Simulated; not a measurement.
Level of theory: DFT PBE, scalar-relativistic, plane waves, PAW. Settings: cutoff 420 eV, Γ-centred meshes spaced at most about 0.3 Å⁻¹, and about 0.25 Å⁻¹ or finer for metals (2π included), Gaussian smearing. Spin is collinear.

All energies are static (0 K, no zero-point motion).

Question: Which of these relaxed structures of Al3CrB is the lowest in energy?
1.
(parallel moments up to 3.4 μB)
```
CELL_PARAMETERS angstrom
5.69697 0.00000 0.00000
0.00000 5.69697 0.00000
0.00000 0.00000 4.66120
ATOMIC_POSITIONS crystal
Al 0.82847 0.67153 0.00000
Al 0.67153 0.17153 0.00000
Al 0.32847 0.82847 0.00000
Al 0.17153 0.32847 0.00000
Al 0.00000 0.00000 0.50000
Al 0.50000 0.50000 0.50000
B 0.50000 0.50000 0.00000
B 0.00000 0.00000 0.00000
Cr 0.00000 0.50000 0.50000
Cr 0.50000 0.00000 0.50000
```

2.
(parallel moments up to 1.3 μB)
```
CELL_PARAMETERS angstrom
3.85540 -3.83777 0.00000
3.85540 3.83777 0.00000
-1.54342 0.00000 4.43446
ATOMIC_POSITIONS crystal
Al 0.80702 0.19298 0.00000
Al 0.67605 0.68642 0.06368
Al 0.31358 0.32395 0.93632
Al 0.14603 0.85397 0.00000
Al 0.09446 0.54515 0.43534
Al 0.45485 0.90554 0.56466
B 0.53467 0.05491 0.19940
B 0.94509 0.46533 0.80060
Cr 0.94214 0.05786 0.50000
Cr 0.58690 0.41310 0.50000
```

3.
(parallel moments up to 3.5 μB)
```
CELL_PARAMETERS angstrom
4.19394 0.00000 0.00000
0.00000 4.19394 0.00000
0.00000 0.00000 4.19394
ATOMIC_POSITIONS crystal
Al 0.00000 0.50000 0.00000
Al 0.00000 0.00000 0.50000
Al 0.50000 0.00000 0.00000
Cr 0.50000 0.50000 0.50000
B 0.00000 0.00000 0.00000
```

Answer: 2. The next of these, cell 1, lies 0.38 eV/atom higher. Forms: cell 2 C2; cell 1 P4/mbm; cell 3 antiperovskite type, Pm-3m. Counting Al or Cr atoms around B (for each partner element, those within 1.25 times its shortest distance or 1.15 times the sum of covalent radii, where it is the nearest in units of that sum or under 1.3): cell 2 has B 7; cell 1 has B 6; cell 3 has B 6. Origin: cell 1 and cell 3, invented; cell 2, invented, then shaken at random and relaxed again. Shaken at random and relaxed again, cell 1 falls into cell 2, 0.38 eV/atom lower, so it is a saddle point or a shallow minimum. Even the lowest of the cells shown lies +0.06 eV/atom against the elements.

Another magnetic order may lie lower. Cells without such a test can be saddle points. Some structure types and database cells were kept out of the candidates from the start, so a known form may be missing.
